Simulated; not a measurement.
Relaxing hafnium (bcc)

These are results of DFT, r2SCAN, plane waves (500 eV) with PAW, scalar-relativistic, not measurements. (PAW data from PBE, frozen cores regenerated.)

k-point mesh 12×12×12, Fermi-Dirac smearing 0.1 eV, no spin polarisation. Cell and atoms relax.

Starting structure:

```
CELL_PARAMETERS angstrom
-1.77529 1.77529 1.77529
1.77529 -1.77529 1.77529
1.77529 1.77529 -1.77529
ATOMIC_POSITIONS crystal
Hf 0.00000 0.00000 0.00000
```

**Question.** What cell does the relaxation end in?

**Answer.** Im-3m with a = 3.542 Å; 22.22 Å³ per atom against 22.38 at the start (-0.7 %).

**Question.** How much energy does the relaxation gain?

**Answer.** 0.4 meV per atom.

The r2SCAN relaxation behind this took 20 s of wall time on one thread of Intel Xeon Platinum 8259CL (Skylake/Cascade Lake). The host was shared, so the time is rough. The program was a development build.
